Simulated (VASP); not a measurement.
# CsI, self-consistent run: which settings are enough?

CsI, molecule in box, 2 atoms in the cell. R2SCAN; PAW potentials I, Cs_sv (PBE set). VASP 6.6.1. The cell is changed on purpose: last atom moved by 0.08 Å along z.

Wanted: energy within 2 meV/atom; forces within 0.01 eV/Å.

What the run is for: forces.

POSCAR:
```
CsI
1.0
    9.0000000000      0.0000000000      0.0000000000
    0.0000000000      9.0000000000      0.0000000000
    0.0000000000      0.0000000000     13.0000000000
I Cs
1 1
Direct
    0.5014444400      0.5023333300      0.3751080000
    0.5014444400      0.5023333300      0.6362766200
```

The series start from Plane-wave cutoff (eV): 290; Bands in all (NBANDS): 18; Projection operators (LREAL): Auto, ROPT -0.00025; Kinetic-energy density mixed (LMIXTAU): LMIXTAU=True; Density mixing: defaults. Each series keeps the choices made before it, and each single choice may use up half of a tolerance.

## Plane-wave cutoff (eV)

| Plane-wave cutoff (eV) | Energy less reference (meV/atom) | Forces, largest deviation (eV/Å) | SCF iterations | Time (s) |
|---|---|---|---|---|
| 220 | 4.5 | 0.002 | 54 | 124 |
| 250 | 4.7 | 0.002 | 55 | 138 |
| 290 | 4.5 | 0.003 | 59 | 174 |
| 330 | 3.9 | 0.002 | 55 | 206 |
| 400 | 2.2 | 0.005 | 53 | 266 |
| 500 | 0.3 | 0.004 | 51 | 402 |
| 550 (reference) | 0.0 | 0.000 | 66 | 525 |

Chosen: 500, the loosest value from which every tighter one stays within half of the tolerance.

## Bands in all (NBANDS)

| Bands in all (NBANDS) | Energy less reference (meV/atom) | Forces, largest deviation (eV/Å) | SCF iterations | Time (s) |
|---|---|---|---|---|
| 9 | 0.0 | 0.000 | 54 | 327 |
| 10 | 0.0 | 0.000 | 55 | 323 |
| 12 (reference) | 0.0 | 0.000 | 51 | 325 |

Chosen: 9.

A joint check of all choices isn't shown.

## The input

INCAR:
```
METAGGA = R2SCAN
ISMEAR = 0
SIGMA = 0.03
LWAVE = False
LCHARG = False
ISIF = 0
PREC = Accurate
LASPH = True
LREAL = Auto
ALGO = Normal
EDIFF = 1E-6
NELM = 120
GGA_COMPAT = False
ENCUT = 500
EFERMI = MIDGAP
NELMDL = -8
LMIXTAU = True
NBANDS = 9
ROPT = -0.00025 -0.00025
```

KPOINTS:
```
k-points
0
Gamma
  1 1 1
```

Commands:
```
cat potpaw_PBE.64/I/POTCAR potpaw_PBE.64/Cs_sv/POTCAR > POTCAR
mpirun -np 1 vasp_gam > vasp.out
```

The chosen input took VASP 6.6.1 327 s on 1 core (Intel Xeon Platinum 8488C (Sapphire Rapids)), a shared host.

## An input that fails: smearing far too wide

It runs to its end, but against the unchanged starting input it is off by 31.3 meV/atom in the energy, 0.067 eV/Å in the forces.

Changes against the starting input:
```
- SIGMA = 0.03
- NELM = 120
+ SIGMA = 1.0
+ NELM = 50
```
